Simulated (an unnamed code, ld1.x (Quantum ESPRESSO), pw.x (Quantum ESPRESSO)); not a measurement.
**silver (Ag): does the TM potential hold in the solid?**

Ag (Z = 47), norm-conserving Troullier–Martins (Kleinman–Bylander form), made with ld1.x (Quantum ESPRESSO) 7.5 (PBEsol, scalar-relativistic). Core [Kr], reference 4d8 5s0 5p0 (charge +3). Waves: 5p (bound, empty): rc 2.10 bohr; 4d (bound): rc 1.70 bohr; 4f channel at 0.1 Ry: rc 2.15 bohr; 5s (bound, empty): rc 1.75 bohr. Local part: the s channel. Core correction: none.

Atomic tests: cutoffs needed: 70 Ry and 100 Ry (the cutoffs (Ry, on a coarse ladder) from which the occupation-weighted sum of valence levels, in a spherical-Bessel basis at the reference potential, stays within 10 and 1 mRy of its value at 400 Ry); ghost test: no extra level below or beside the all-electron valence levels (p, d, f, s tested) (spherical-Bessel basis up to 400 Ry, 20 bohr box); largest excitation error: -503 meV (all-electron minus pseudo) for 4d10 5s0 5p0, out of 7 test configurations.

Crystal test: fcc Ag in pw.x 7.5, no spin, 14³ k-points, Fermi–Dirac smearing 0.01 Ry, cutoffs 120/480 Ry. The reference is all-electron LAPW (unnamed code) with the same functional, mesh and smearing; V0 and B0 come from Birch–Murnaghan fits to the pressures at five volumes. Errors are pseudo minus all-electron; Δ is the rms difference of the E(V) curves that follow from these fits, minima aligned, over ±6 % about the mean V0. Mesh and smearing are coarse, so the numbers serve the comparison and aren't converged zero-temperature values; the lattice is a test structure that the element need not adopt.

| V (Å³/atom) | P all-electron (GPa) | P pseudo (GPa) |
| --- | --- | --- |
| 15.891 | 6.42 | -2.61 |
| 16.309 | 2.69 | -5.85 |
| 16.727 | -0.47 | -8.53 |
| 17.145 | -3.13 | -10.76 |
| 17.563 | -5.37 | -12.60 |

All-electron: a0 = 4.054 Å (V0 = 16.66 Å³/atom), B0 = 118.5 GPa.

Pseudopotential: mean pressure error (GPa): -8.10. The pressure does not cross zero within the volumes sampled, so no fit is given. This is a poor potential for the solid.

Problem. At the middle volume, how do free energy and pressure move when the wave cutoff is lowered (ecutrho kept at four times it)?

Solution.

| cutoff (Ry) | shift of F (meV/atom) | shift of P (GPa) |
| --- | --- | --- |
| 54 | +728.6 | -51.45 |
| 72 | +21.0 | -0.55 |
| 96 | +9.6 | -0.22 |

Input at the middle volume:

```
&control
  calculation='scf', prefix='x', pseudo_dir='./', outdir='./tmp', tstress=.true., disk_io='none'
/
&system
  ibrav=0, nat=1, ntyp=1, ecutwfc=120, ecutrho=480, nbnd=13,
  occupations='smearing', smearing='fd', degauss=0.01
/
&electrons
  conv_thr=1e-09, mixing_beta=0.4, electron_maxstep=70
/
ATOMIC_SPECIES
Ag 1.0 Ag.UPF
CELL_PARAMETERS angstrom
  0.00000000 2.02984412 2.02984412
  2.02984412 0.00000000 2.02984412
  2.02984412 2.02984412 0.00000000
ATOMIC_POSITIONS crystal
Ag 0.0000 0.0000 0.0000
K_POINTS automatic
14 14 14 0 0 0
```

```bash
pw.x < Ag.scf.in > Ag.scf.out
```

Lines of the output:

```
Message from routine setup:
     using ibrav=0 with symmetry is DISCOURAGED, use correct ibrav instead
     lattice parameter (alat)  =       5.4247  a.u.
     unit-cell volume          =     112.8794 (a.u.)^3
     number of electrons       =        11.00
     number of Kohn-Sham states=           13
     kinetic-energy cutoff     =     120.0000  Ry
     charge density cutoff     =     480.0000  Ry
     scf convergence threshold =      1.0E-09
     Exchange-correlation= PBESOL
     number of k points=   104  Fermi-Dirac smearing, width (Ry)=  0.0100
     iteration #  1     ecut=   120.00 Ry     beta= 0.40
     total energy              =     -72.15275046 Ry
     estimated scf accuracy    <       9.97769400 Ry
     iteration #  2     ecut=   120.00 Ry     beta= 0.40
     total energy              =     -74.00291351 Ry
     estimated scf accuracy    <       0.00262531 Ry
     iteration #  3     ecut=   120.00 Ry     beta= 0.40
     c_bands:  1 eigenvalues not converged
     total energy              =     -74.00398311 Ry
     estimated scf accuracy    <       0.00023870 Ry
     iteration #  4     ecut=   120.00 Ry     beta= 0.40
     total energy              =     -74.00399973 Ry
     estimated scf accuracy    <       0.00019236 Ry
     iteration #  5     ecut=   120.00 Ry     beta= 0.40
     total energy              =     -74.00404755 Ry
     estimated scf accuracy    <       0.00000318 Ry
     iteration #  6     ecut=   120.00 Ry     beta= 0.40
     total energy              =     -74.00404694 Ry
     estimated scf accuracy    <       0.00000229 Ry
     iteration #  7     ecut=   120.00 Ry     beta= 0.40
     total energy              =     -74.00404745 Ry
     estimated scf accuracy    <          7.6E-09 Ry
     iteration #  8     ecut=   120.00 Ry     beta= 0.40
     the Fermi energy is    13.1330 ev
!    total energy              =     -74.00404746 Ry
     estimated scf accuracy    <          3.1E-11 Ry
     smearing contrib. (-TS)   =      -0.00122949 Ry
     The total energy is F=E-TS. E is the sum of the following terms:
     one-electron contribution =      -2.74076743 Ry
     hartree contribution      =      12.56582065 Ry
     xc contribution           =     -11.51425248 Ry
     ewald contribution        =     -72.31361872 Ry
     convergence has been achieved in   8 iterations
          total   stress  (Ry/bohr**3)                   (kbar)     P=      -85.34
     Message from routine punch:
     Nothing written, as per user request (disk_io='none')
```

The run at the middle volume (104 k-points, 8 iterations) took about 49 s on one core of a shared host (Neoverse-V1, 32 threads, 247 GiB, load 45).
